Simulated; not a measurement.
The calculation used DFT PBE, scalar-relativistic, plane waves, PAW. Cutoff 420 eV, Γ-centred meshes of about 0.25 Å⁻¹ or finer for metals and 0.3 Å⁻¹ for insulators (2π included), Gaussian smearing. No spin polarisation.

These are static total energies at zero pressure.

Two relaxed structures of Ca₃TlRh:

A.

```
CELL_PARAMETERS angstrom
4.79727 0.00000 0.00000
0.00000 4.79727 0.00000
0.00000 0.00000 6.57627
ATOMIC_POSITIONS crystal
Ca 0.50000 0.00000 0.38659
Ca 0.00000 0.50000 0.38659
Ca 0.50000 0.50000 0.82939
Tl 0.00000 0.00000 0.02400
Rh 0.00000 0.00000 0.61982
```

B.

```
CELL_PARAMETERS angstrom
-2.74706 2.74706 5.21039
2.74706 -2.74706 5.21039
2.74706 2.74706 -5.21039
ATOMIC_POSITIONS crystal
Ca 0.95914 0.45914 0.50000
Ca 0.45914 0.95914 0.50000
Ca 0.69747 0.69747 0.00000
Tl 0.16627 0.16627 0.00000
Rh 0.42590 0.42590 0.00000
```

Question: Which form is favoured at zero pressure, and by what margin per atom?

Answer: B is lower, by 40 meV/atom. A has space group P4mm (No. 99), 30.3 Å³/atom and no gap on its mesh; B has space group I4mm (No. 107), 31.5 Å³/atom and no gap. Counting all near atoms (those within 1.25 times the shortest distance at each site; a plus sign parts nearer from farther groups; a slash parts the counts of unlike sites), A has Ca 2+6/12+4, Tl 1, Rh 5 and B has Ca 1/2, Tl 1, Rh 6. The lower one is the more open, so pressure narrows the difference. In A, Ca on a site of symmetry 2mm has 2 Rh at 2.85 Å, 2 Tl at 3.38 Å, 4 Ca at 3.39 Å and 2 Ca at 3.77 Å; around Tl lie 1 Rh at 2.66 Å, 4 Ca at 3.38 Å and 4 Ca at 3.63 Å; Rh has 1 Tl at 2.66 Å, 4 Ca at 2.85 Å and 4 Ca at 3.66 Å; 1 more site not described. In B, around Ca on a site of symmetry 2mm lie 2 Rh at 2.77 Å, 2 Tl at 3.49 Å and 8 Ca at 3.70–3.88 Å; Tl has 1 Rh at 2.71 Å and 4 Ca at 3.49 Å; around Rh lie 1 Tl at 2.71 Å and 5 Ca at 2.77–2.83 Å; 1 more site not described. Both come from trial cells of a structure search, whose lowest cell (P6_3/m, 29.7 Å³/atom) lies 111 meV/atom below the lower of the two.

Spin–orbit coupling, which can matter for Tl, is left out. Trial moments fell under 0.15 μB along the way in P4mm and I4mm; another start might hold them. Cells relaxed within their symmetry can be saddle points. Some types were kept out of the candidates beforehand, so the set may lack a known form.

Wall time of the runs, where recorded: PBE single point (2 runs, 5 atoms), 43 to 66 s each; PBE cell relaxation (3 runs, 5 to 10 atoms), 4.6 to 5.7 min each. They ran on one thread of Intel Xeon at 2.7 GHz. Launch command: `dft run input.yaml --threads 1 --pin off --max-ram 2560MiB --backend cpu --events-out ev --progress --plain --runs-dir out`. The times give a sense of scale, and aren't a controlled comparison. The hosts were shared, and the program was a development build.
